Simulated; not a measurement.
# Kick test of a cell of GaPt

The cell was found from a proposed guess, not taken from experiment.

The calculation used DFT PBE, scalar-relativistic, plane waves, PAW. Cutoff 420 eV; k points 6×6×6 on the computed 8-atom cell (Γ-centred); Gaussian smearing, width 0.10 eV; no spin polarisation.

The cell below (8 atoms, space group P2_13 (No. 198)) is relaxed within its symmetry.

```
CELL_PARAMETERS angstrom
4.97138 0.00000 0.00000
0.00000 4.97138 0.00000
0.00000 0.00000 4.97138
ATOMIC_POSITIONS crystal
Ga 0.34299 0.65701 0.15701
Ga 0.65701 0.15701 0.34299
Ga 0.15701 0.34299 0.65701
Ga 0.84299 0.84299 0.84299
Pt 0.64765 0.35235 0.85235
Pt 0.35235 0.85235 0.64765
Pt 0.85235 0.64765 0.35235
Pt 0.14765 0.14765 0.14765
```

For the test it was strained at random (σ = 1.5 % a component), the atoms were moved at random (σ = 0.10 Å), and all was relaxed again on a coarse 4×4×4 mesh (in the run’s order of axes) with 0.20 eV smearing, with no symmetry imposed.

Spin–orbit coupling, which can matter for Pt, is left out.

Question: Is the structure stable against such a distortion?

Answer: It returns, within 1 meV/atom of the unmoved cell on that mesh and with the same symmetry when read at 0.1 Å. No instability shows in this cell; modes of other wave vectors, which need another repeat, aren't tested.

Wall-clock times with 8 atoms in the input, where recorded: PBE single point, 12 s; PBE cell relaxation (2 runs), 2.5 to 3.7 min each. They ran on one thread of Intel Xeon at 2.5 GHz (Skylake/Cascade Lake). Each time covers all that its run computed. The hosts were shared, and the program was a development build.
